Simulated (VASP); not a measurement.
**GeSe in VASP: one cell, several levels of theory**

What does VASP give for GeSe in the rocksalt structure, the cell held fixed? Runs: PBE, r2SCAN. This is a trial cell built on a prototype, not taken from a measured structure, and it needn't be the compound's ground state.

Code: VASP 6.6.1. PAW datasets, plane waves. (Calculated; spin-unpolarised; the phase may be known or hypothetical.)

## 1. The structure to begin with

The cell comes from an earlier relaxation with r2SCAN in another program.

Space group Fm-3m (No. 225), cubic; conventional cell a = 5.622 Å, 22.21 Å³ an atom. Near Ge stand 6 Se at 2.81 Å; near Se stand 6 Ge at 2.81 Å.

As a file:

```xyz
2
Lattice="0.0000 2.8109 2.8109 2.8109 0.0000 2.8109 2.8109 2.8109 0.0000" Properties=species:S:1:pos:R:3 pbc="T T T"
Ge    0.0000    0.0000    0.0000
Se    2.8109    2.8109    2.8109
```

## 2. Single point with PBE

INCAR

```
ENCUT = 520.000000
SIGMA = 0.020000
EDIFF = 1.00e-07
GGA = PE
PREC = Accurate
IBRION = -1
ISIF = 2
ISMEAR = -1
NBANDS = 17
NELM = 120
NSW = 0
LASPH = .TRUE.
LCHARG = .FALSE.
LWAVE = .FALSE.
LREAL = .FALSE.
```

KPOINTS

```
KPOINTS created by Atomic Simulation Environment
0
Gamma
8 8 8
0 0 0
```

KPOINTS_OPT

```
special points
7
Reciprocal
0.0000000000 0.0000000000 0.0000000000 1
0.5000000000 0.0000000000 0.5000000000 1
0.6250000000 0.2500000000 0.6250000000 1
0.3750000000 0.3750000000 0.7500000000 1
0.5000000000 0.5000000000 0.5000000000 1
0.5000000000 0.2500000000 0.7500000000 1
-0.0182290000 -0.0109860000 0.4907230000 1
```

POSCAR

```
Ge Se
 1.0000000000000000
    -0.0000000000000000    2.8108905654226368    2.8108905654226368
     2.8108905654226368    0.0000000000000000    2.8108905654226368
     2.8108905654226368    2.8108905654226368   -0.0000000000000000
 Ge  Se
   1   1
Cartesian
 -0.0000000000000000 -0.0000000000000000  0.0000000000000000
  2.8108905654226368  2.8108905654226368  2.8108905654226368
```

The run uses the recommended PBE PAW datasets (20 valence electrons a neutral cell).

On the command line:

```
$ mpirun -np 1 vasp_std
```

Printed to the terminal (iteration lines stand in OSZICAR):

```text
POSCAR found type information on POSCAR GeSe
 POSCAR found :  2 types and       2 ions
 LDA part: xc-table for (Slater+PW92), standard interpolation
 POSCAR, INCAR and KPOINTS ok, starting setup
 FFT: planning ... GRIDC
 FFT: planning ... GRID_SOFT
 FFT: planning ... GRID
 WAVECAR not read
 entering main loop
 Start KPOINTS_OPT (optional k-point list driver)
k-point batch [1-7\7]
```

OSZICAR:

```text
N       E                     dE             d eps       ncg     rms          rms(c)
DAV:   1     0.115832857012E+03    0.11583E+03   -0.10142E+04  1087   0.241E+03
DAV:   2     0.533766612142E+01   -0.11050E+03   -0.10651E+03  1066   0.439E+02
DAV:   3    -0.820700794364E+01   -0.13545E+02   -0.13448E+02  1171   0.100E+02
DAV:   4    -0.852904058690E+01   -0.32203E+00   -0.32175E+00  1207   0.155E+01
DAV:   5    -0.853300207392E+01   -0.39615E-02   -0.39612E-02  1218   0.205E+00    0.311E+00
DAV:   6    -0.843981395496E+01    0.93188E-01   -0.24005E-01  1441   0.317E+00    0.189E+00
DAV:   7    -0.844120496095E+01   -0.13910E-02   -0.44046E-02  1126   0.103E+00    0.888E-01
DAV:   8    -0.844310372169E+01   -0.18988E-02   -0.55606E-03  1296   0.861E-01    0.101E-01
DAV:   9    -0.844301699168E+01    0.86730E-04   -0.77669E-04  1394   0.354E-01    0.364E-02
DAV:  10    -0.844305057711E+01   -0.33585E-04   -0.92708E-05  1178   0.657E-02    0.118E-02
DAV:  11    -0.844305202787E+01   -0.14508E-05   -0.21756E-05  1398   0.638E-02    0.236E-03
DAV:  12    -0.844305210019E+01   -0.72317E-07   -0.14962E-06  1285   0.125E-02    0.180E-03
DAV:  13    -0.844305187703E+01    0.22316E-06   -0.11792E-07  1004   0.497E-03    0.627E-04
DAV:  14    -0.844305181470E+01    0.62333E-07   -0.33988E-08   613   0.112E-03
   1 F= -.84430518E+01 E0= -.84430014E+01  d E =-.100920E-03
       N       E                     dE             ncg
DAV:   1    -0.238572621641E+03   -0.48933E+04      271
DAV:   2    -0.993046235060E+03   -0.75447E+03      254
DAV:   3    -0.108401383965E+04   -0.90968E+02      290
DAV:   4    -0.108633772443E+04   -0.23239E+01      290
DAV:   5    -0.108636609041E+04   -0.28366E-01      321
DAV:   6    -0.108636670224E+04   -0.61182E-03      282
DAV:   7    -0.108636672281E+04   -0.20573E-04      330
DAV:   8    -0.108636672365E+04   -0.83990E-06      264
DAV:   9    -0.108636672368E+04   -0.31204E-07      290
```

The lines after F= are the extra pass for the points of KPOINTS_OPT, at fixed density; their E is not a total energy.

OUTCAR, selected sections:

```text
k-points           NKPTS =     29   k-points in BZ     NKDIM =     29   number of bands    NBANDS=     17

   NELECT =      20.0000    total number of electrons

   dimension x,y,z NGX =    30 NGY =   30 NGZ =   30
   dimension x,y,z NGXF=    60 NGYF=   60 NGZF=   60

  energy-cutoff  :      520.00
  volume of cell :       44.42
      direct lattice vectors                 reciprocal lattice vectors
     0.000000000  2.810890565  2.810890565    -0.177879568  0.177879568  0.177879568
     2.810890565  0.000000000  2.810890565     0.177879568 -0.177879568  0.177879568
     2.810890565  2.810890565  0.000000000     0.177879568  0.177879568 -0.177879568

 k-points in reciprocal lattice and weights: KPOINTS created by Atomic Simulation Env
   0.00000000  0.00000000  0.00000000       0.002
   0.12500000  0.00000000  0.00000000       0.016
   0.25000000  0.00000000  0.00000000       0.016
   0.37500000  0.00000000  0.00000000       0.016
   0.50000000  0.00000000  0.00000000       0.008
   0.12500000  0.12500000  0.00000000       0.012
   0.25000000  0.12500000  0.00000000       0.047
   0.37500000  0.12500000  0.00000000       0.047
[... 21 more k-points ...]

 E-fermi :   5.3154

 k-point     1 :       0.0000    0.0000    0.0000
  band No.  band energies     occupation
      1     -19.9351      2.00000
      2     -19.9351      2.00000
      3     -19.9323      2.00000
      4     -19.9323      2.00000
      5     -19.9323      2.00000
      6      -9.6770      2.00000
      7      -0.2787      2.00000
      8       2.9058      2.00000
      9       2.9058      2.00000
     10       2.9058      2.00000
     11       9.2914      0.00000
     12       9.2914      0.00000
     13       9.2914      0.00000
     14      11.2157      0.00000
     15      11.2157      0.00000
     16      11.2157      0.00000
     17      13.5927      0.00000

 k-point     2 :       0.1250    0.0000    0.0000
  band No.  band energies     occupation
      1     -19.9354      2.00000
      2     -19.9354      2.00000
      3     -19.9321      2.00000
      4     -19.9317      2.00000
      5     -19.9317      2.00000
      6      -9.5234      2.00000
      7      -1.0173      2.00000
      8       2.9154      2.00000
      9       2.9154      2.00000
     10       3.3862      2.00000
     11       8.4946      0.00000
     12       8.4946      0.00000
     13       8.5356      0.00000
     14      11.2294      0.00000
     15      11.6311      0.00000
     16      11.6311      0.00000
     17      14.7677      0.00000

 k-point     3 :       0.2500    0.0000    0.0000
  band No.  band energies     occupation
      1     -19.9363      2.00000
      2     -19.9363      2.00000
      3     -19.9318      2.00000
      4     -19.9300      2.00000
      5     -19.9300      2.00000
      6      -9.0934      2.00000
      7      -2.4226      2.00000
      8       2.9680      2.00000
      9       2.9680      2.00000
     10       4.1070      2.00000
     11       7.2147      0.00000
     12       7.2147      0.00000
     13       7.2625      0.00000
     14      11.7561      0.00000
     15      12.7825      0.00000
     16      12.7825      0.00000
     17      17.2322      0.00000

 k-point     4 :       0.3750    0.0000    0.0000
  band No.  band energies     occupation
      1     -19.9374      2.00000
      2     -19.9374      2.00000
      3     -19.9314      2.00000
      4     -19.9283      2.00000
      5     -19.9283      2.00000
      6      -8.5232      2.00000
      7      -3.7152      2.00000
      8       3.0779      2.00000
      9       3.0779      2.00000
     10       4.6910      2.00000
     11       6.1544      0.00000
     12       6.2322      0.00000
     13       6.2322      0.00000
     14      13.1322      0.00000
     15      14.5722      0.00000
     16      14.5722      0.00000
     17      17.5769      0.00000

 k-point     5 :       0.5000    0.0000    0.0000
  band No.  band energies     occupation
      1     -19.9379      2.00000
      2     -19.9379      2.00000
      3     -19.9313      2.00000
      4     -19.9276      2.00000
      5     -19.9276      2.00000
      6      -8.2064      2.00000
      7      -4.2910      2.00000
      8       3.1498      2.00000
      9       3.1498      2.00000
     10       5.2507      1.92404
     11       5.3800      0.07596
     12       5.8529      0.00000
     13       5.8529      0.00000
     14      14.6206      0.00000
     15      16.0455      0.00000
     16      16.6345      0.00000
     17      16.6345      0.00000

 k-point     6 :       0.1250    0.1250    0.0000
  band No.  band energies     occupation
      1     -19.9362      2.00000
      2     -19.9346      2.00000
      3     -19.9327      2.00000
      4     -19.9313      2.00000
      5     -19.9313      2.00000
      6      -9.4732      2.00000
      7      -1.0851      2.00000
      8       2.5524      2.00000
      9       2.5524      2.00000
     10       4.0661      2.00000
     11       7.0411      0.00000
     12       9.3473      0.00000
     13       9.3473      0.00000
     14      10.3176      0.00000
     15      12.2930      0.00000
     16      12.2930      0.00000
     17      13.8317      0.00000

 k-point     7 :       0.2500    0.1250    0.0000
  band No.  band energies     occupation
      1     -19.9375      2.00000
      2     -19.9348      2.00000
      3     -19.9326      2.00000
      4     -19.9302      2.00000
      5     -19.9298      2.00000
      6      -9.1376      2.00000
      7      -2.0356      2.00000
      8       2.3287      2.00000
      9       2.4492      2.00000
     10       4.2912      2.00000
     11       6.3026      0.00000
     12       8.7431      0.00000
     13       8.7808      0.00000
     14      10.2955      0.00000
     15      13.2899      0.00000
     16      13.4973      0.00000
     17      15.2494      0.00000

[... the tables of k-points 8 to 29 left out ...]

  Total        0.3693924      0.3693924      0.3693924     -0.0000000      0.0000000      0.0000000
  in kB       13.3240641     13.3240641     13.3240641     -0.0000000      0.0000000      0.0000000
  external PRESSURE =      13.3240641 kB  Pullay stress =       0.0000000 kB

 POSITION                                       TOTAL-FORCE (eV/Angst)
 -----------------------------------------------------------------------------------
      0.00000      0.00000      0.00000         0.000000     -0.000000      0.000000
      2.81089      2.81089      2.81089        -0.000000      0.000000     -0.000000
 -----------------------------------------------------------------------------------
    total drift:                               -0.000000      0.000000      0.000000

  FREE ENERGIE OF THE ION-ELECTRON SYSTEM (eV)
  ---------------------------------------------------
  free  energy   TOTEN  =        -8.4430518147 eV

  energy  without entropy=       -8.4429508947  energy(sigma->0) =       -8.44300135
```

Wall time 23 s (1 MPI rank of Intel Xeon Platinum 8488C, shared host); peak memory 0.19 GiB.

The levels at the points of KPOINTS_OPT are read from vasprun.xml.

Band energies at the special points (eV, zero at the top of v, the last band that the electrons fill by count):

| point | v−1 | v | c | c+1 |
| --- | --- | --- | --- | --- |
| Γ | -2.37 | -2.37 | 4.01 | 4.01 |
| X | -4.22 | -4.22 | 2.77 | 5.56 |
| U | -3.68 | -3.11 | 3.45 | 3.55 |
| K | -3.68 | -3.11 | 3.45 | 3.55 |
| L | -2.13 | -0.03 | 0.10 | 0.58 |
| W | -5.54 | -0.99 | 1.06 | 5.46 |

With PBE the filled and empty bands touch: the gap is zero within 0.02 eV. The pressure is 1.33 GPa; the forces vanish within 0.01 eV/Å.

## 3. Single point with r2SCAN

Edit INCAR of step 2 so:

```diff
@@ -3,3 +3,4 @@
 EDIFF = 1.00e-07
-GGA = PE
+ALGO = Normal
+METAGGA = R2SCAN
 PREC = Accurate
```

KPOINTS is that of step 2.

KPOINTS_OPT is that of step 2.

POSCAR is that of step 2.

On the command line:

```
$ mpirun -np 1 vasp_std
```

Printed to the terminal (iteration lines stand in OSZICAR):

```text
POSCAR found type information on POSCAR GeSe
 POSCAR found :  2 types and       2 ions
 -----------------------------------------------------------------------------
|                                                                             |
|                                                                             |
|     You enforced a specific xc type in the INCAR file but a different       |
|     I HOPE YOU KNOW WHAT YOU ARE DOING!                                     |
|                                                                             |
 -----------------------------------------------------------------------------

 LDA part: xc-table for (None), standard interpolation
 POSCAR, INCAR and KPOINTS ok, starting setup
 FFT: planning ... GRIDC
 FFT: planning ... GRID_SOFT
 FFT: planning ... GRID
 WAVECAR not read
 entering main loop
 Start KPOINTS_OPT (optional k-point list driver)
k-point batch [1-7\7]
```

OSZICAR:

```text
N       E                     dE             d eps       ncg     rms          rms(c)
DAV:   1     0.965489750753E+02    0.96549E+02   -0.10390E+04  1087   0.248E+03
DAV:   2    -0.168318200181E+02   -0.11338E+03   -0.10929E+03  1066   0.451E+02
DAV:   3    -0.307904622070E+02   -0.13959E+02   -0.13859E+02  1171   0.103E+02
DAV:   4    -0.311212705478E+02   -0.33081E+00   -0.33054E+00  1206   0.160E+01
DAV:   5    -0.311252933014E+02   -0.40228E-02   -0.40225E-02  1200   0.209E+00    0.343E+00
DAV:   6    -0.284494845523E+02    0.26758E+01   -0.52530E-01  1189   0.931E+00    0.235E+00
DAV:   7    -0.284543164531E+02   -0.48319E-02   -0.91083E-02  1264   0.262E+00    0.927E-01
DAV:   8    -0.284580143442E+02   -0.36979E-02   -0.58776E-03  1250   0.867E-01    0.231E-01
DAV:   9    -0.284586105844E+02   -0.59624E-03   -0.75899E-04  1166   0.213E-01    0.860E-02
DAV:  10    -0.284586212731E+02   -0.10689E-04   -0.15618E-04  1404   0.203E-01    0.203E-02
DAV:  11    -0.284586323601E+02   -0.11087E-04   -0.16386E-05  1171   0.427E-02    0.164E-02
DAV:  12    -0.284586305002E+02    0.18599E-05   -0.12029E-05  1334   0.585E-02    0.637E-04
DAV:  13    -0.284586305447E+02   -0.44456E-07   -0.39727E-07  1067   0.566E-03
   1 F= -.28458631E+02 E0= -.28458414E+02  d E =-.432499E-03
       N       E                     dE             ncg
DAV:   1    -0.296819779860E+03   -0.49516E+04      271
DAV:   2    -0.108202820155E+04   -0.78521E+03      254
DAV:   3    -0.117677162773E+04   -0.94743E+02      290
DAV:   4    -0.117920600704E+04   -0.24344E+01      289
DAV:   5    -0.117923671320E+04   -0.30706E-01      304
DAV:   6    -0.117923741736E+04   -0.70416E-03      282
DAV:   7    -0.117923744128E+04   -0.23922E-04      337
DAV:   8    -0.117923744227E+04   -0.99103E-06      281
DAV:   9    -0.117923744231E+04   -0.38310E-07      250
```

OUTCAR, selected sections:

```text
k-points           NKPTS =     29   k-points in BZ     NKDIM =     29   number of bands    NBANDS=     17

   NELECT =      20.0000    total number of electrons

   dimension x,y,z NGX =    30 NGY =   30 NGZ =   30
   dimension x,y,z NGXF=    60 NGYF=   60 NGZF=   60

  energy-cutoff  :      520.00
  volume of cell :       44.42
      direct lattice vectors                 reciprocal lattice vectors
     0.000000000  2.810890565  2.810890565    -0.177879568  0.177879568  0.177879568
     2.810890565  0.000000000  2.810890565     0.177879568 -0.177879568  0.177879568
     2.810890565  2.810890565  0.000000000     0.177879568  0.177879568 -0.177879568

 k-points in reciprocal lattice and weights: KPOINTS created by Atomic Simulation Env
   0.00000000  0.00000000  0.00000000       0.002
   0.12500000  0.00000000  0.00000000       0.016
   0.25000000  0.00000000  0.00000000       0.016
   0.37500000  0.00000000  0.00000000       0.016
   0.50000000  0.00000000  0.00000000       0.008
   0.12500000  0.12500000  0.00000000       0.012
   0.25000000  0.12500000  0.00000000       0.047
   0.37500000  0.12500000  0.00000000       0.047
[... 21 more k-points ...]

 E-fermi :   5.3506

 k-point     1 :       0.0000    0.0000    0.0000
  band No.  band energies     occupation
      1     -20.8409      2.00000
      2     -20.8409      2.00000
      3     -20.8343      2.00000
      4     -20.8343      2.00000
      5     -20.8343      2.00000
      6     -10.4895      2.00000
      7      -0.4329      2.00000
      8       2.5425      2.00000
      9       2.5425      2.00000
     10       2.5425      2.00000
     11       9.3755      0.00000
     12       9.3755      0.00000
     13       9.3755      0.00000
     14      11.5294      0.00000
     15      11.5294      0.00000
     16      11.5294      0.00000
     17      13.8685      0.00000

 k-point     2 :       0.1250    0.0000    0.0000
  band No.  band energies     occupation
      1     -20.8413      2.00000
      2     -20.8413      2.00000
      3     -20.8341      2.00000
      4     -20.8337      2.00000
      5     -20.8337      2.00000
      6     -10.3283      2.00000
      7      -1.2871      2.00000
      8       2.5574      2.00000
      9       2.5574      2.00000
     10       3.1399      2.00000
     11       8.5352      0.00000
     12       8.5352      0.00000
     13       8.6408      0.00000
     14      11.5530      0.00000
     15      11.9569      0.00000
     16      11.9569      0.00000
     17      15.1085      0.00000

 k-point     3 :       0.2500    0.0000    0.0000
  band No.  band energies     occupation
      1     -20.8423      2.00000
      2     -20.8422      2.00000
      3     -20.8337      2.00000
      4     -20.8321      2.00000
      5     -20.8321      2.00000
      6      -9.8768      2.00000
      7      -2.8290      2.00000
      8       2.6232      2.00000
      9       2.6232      2.00000
     10       3.9980      2.00000
     11       7.1865      0.00000
     12       7.1865      0.00000
     13       7.3619      0.00000
     14      12.1113      0.00000
     15      13.1484      0.00000
     16      13.1484      0.00000
     17      17.7057      0.00000

 k-point     4 :       0.3750    0.0000    0.0000
  band No.  band energies     occupation
      1     -20.8434      2.00000
      2     -20.8434      2.00000
      3     -20.8334      2.00000
      4     -20.8304      2.00000
      5     -20.8304      2.00000
      6      -9.2773      2.00000
      7      -4.2152      2.00000
      8       2.7472      2.00000
      9       2.7473      2.00000
     10       4.6734      2.00000
     11       6.1527      0.00000
     12       6.1527      0.00000
     13       6.2251      0.00000
     14      13.5515      0.00000
     15      15.0050      0.00000
     16      15.0050      0.00000
     17      18.1641      0.00000

 k-point     5 :       0.5000    0.0000    0.0000
  band No.  band energies     occupation
      1     -20.8439      2.00000
      2     -20.8439      2.00000
      3     -20.8333      2.00000
      4     -20.8297      2.00000
      5     -20.8297      2.00000
      6      -8.9437      2.00000
      7      -4.8285      2.00000
      8       2.8254      2.00000
      9       2.8255      2.00000
     10       5.3487      1.04793
     11       5.3525      0.95207
     12       5.7543      0.00000
     13       5.7543      0.00000
     14      15.1595      0.00000
     15      16.4839      0.00000
     16      17.0853      0.00000
     17      17.0853      0.00000

 k-point     6 :       0.1250    0.1250    0.0000
  band No.  band energies     occupation
      1     -20.8423      2.00000
      2     -20.8405      2.00000
      3     -20.8346      2.00000
      4     -20.8332      2.00000
      5     -20.8332      2.00000
      6     -10.2756      2.00000
      7      -1.3566      2.00000
      8       2.1868      2.00000
      9       2.1868      2.00000
     10       3.8322      2.00000
     11       7.0452      0.00000
     12       9.4434      0.00000
     13       9.4434      0.00000
     14      10.6185      0.00000
     15      12.6339      0.00000
     16      12.6339      0.00000
     17      14.1137      0.00000

 k-point     7 :       0.2500    0.1250    0.0000
  band No.  band energies     occupation
      1     -20.8437      2.00000
      2     -20.8406      2.00000
      3     -20.8346      2.00000
      4     -20.8321      2.00000
      5     -20.8318      2.00000
      6      -9.9231      2.00000
      7      -2.4047      2.00000
      8       1.9645      2.00000
      9       2.1119      2.00000
     10       4.1144      2.00000
     11       6.2839      0.00000
     12       8.7997      0.00000
     13       8.8850      0.00000
     14      10.5862      0.00000
     15      13.6840      0.00000
     16      13.8809      0.00000
     17      15.6070      0.00000

[... the tables of k-points 8 to 29 left out ...]

  Total       -0.0335039     -0.0335039     -0.0335039      0.0000000     -0.0000000      0.0000000
  in kB       -1.2084938     -1.2084938     -1.2084938      0.0000000     -0.0000000      0.0000000
  external PRESSURE =      -1.2084938 kB  Pullay stress =       0.0000000 kB

 POSITION                                       TOTAL-FORCE (eV/Angst)
 -----------------------------------------------------------------------------------
      0.00000      0.00000      0.00000         0.000000      0.000000     -0.000000
      2.81089      2.81089      2.81089        -0.000000     -0.000000      0.000000
 -----------------------------------------------------------------------------------
    total drift:                               -0.000000      0.000000      0.000000

  FREE ENERGIE OF THE ION-ELECTRON SYSTEM (eV)
  ---------------------------------------------------
  free  energy   TOTEN  =       -28.4586305447 eV

  energy  without entropy=      -28.4581980459  energy(sigma->0) =      -28.45841430
```

Run time: 69 s. Hardware: 1 MPI rank of Intel Xeon Platinum 8488C, shared host; peak memory 0.18 GiB.

The levels at the points of KPOINTS_OPT are read from vasprun.xml.

Levels at the named points, in eV from the top of band v (v: the last filled band by count, c: the next):

```
point    v−1      v     c   c+1
    Γ  -2.81  -2.81  4.03  4.03
    X  -4.69  -4.69  2.93  5.66
    U  -4.12  -3.43  3.40  3.63
    K  -4.12  -3.43  3.40  3.63
    L  -2.52   0.00  0.00  0.41
    W  -6.01  -1.29  0.96  5.64
```

With r2SCAN the filled and empty bands touch: the gap is zero within 0.02 eV. Pressure: -0.12 GPa; the forces vanish within 0.01 eV/Å.

## 4. Results

| level | gap (eV) | pressure (GPa) |
| --- | --- | --- |
| PBE | 0.00 | 1.33 |
| r2SCAN | 0.00 | -0.12 |

In words: No gap over 0.02 eV opens at any of these levels. At this one volume the pressure spans -0.1 GPa (r2SCAN) to 1.3 GPa (PBE): PBE wants the largest cell and r2SCAN the smallest.
